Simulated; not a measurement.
LaZn in the CsCl-type structure

The computed numbers are results of PBE, scalar-relativistic (no spin polarisation) in a plane-wave PAW code at 420 eV, Γ-centred 7×7×4 mesh, 0.05 eV Gaussian smearing. The datasets are the program's generated set soft_2.

```yaml
crystal:
  lattice:
    - [3.76246, 0.00000, 0.00000]
    - [0.00000, 3.76246, 0.00000]
    - [0.00000, 0.00000, 7.52492]
  atoms:
    - { symbol: La, position: [0.00000, 0.00000, 0.00000] }
    - { symbol: Zn, position: [0.50000, 0.50000, 0.25000] }
    - { symbol: La, position: [0.00000, 0.00000, 0.50000] }
    - { symbol: Zn, position: [0.50000, 0.50000, 0.75000] }
```

The compound is reported in the structure type of the start.

The cell above (space group Pm-3m at a tolerance of 0.05 Å) comes from a relaxation within its symmetry on a finer mesh. All atoms were then moved at random (spread 0.10 Å) and the cell was relaxed without symmetry.

Task: Does the structure survive?

Result: It returns: the energy ends 0.2 meV/atom under the undisturbed cell and space group Pm-3m is found again (tolerance 0.05 Å). The test covers only distortions that fit this cell.

(step (a selection, trial steps included), E − E(end) (meV/atom)): (1, 39.3), (2, 1.0), (3, 0.1), (4, 0.0), (5, 0.0)

Scalar-relativistic only: spin–orbit splittings of the heavy atoms' levels are missing. The k-mesh is coarse, so small energy differences aren't converged.

Wall times with 4 atoms in the input, where recorded: PBE single point, 3.1 s; PBE cell relaxation, 85 s. They ran on 2 threads of Arm Neoverse V2. Launch command: `dft run input.yaml --threads 2 --pin off --max-ram 2662MiB --backend cpu --events-out ev --progress --plain --runs-dir out`. This isn't a like-for-like benchmark. The hosts were shared with other jobs. The program was a development build.
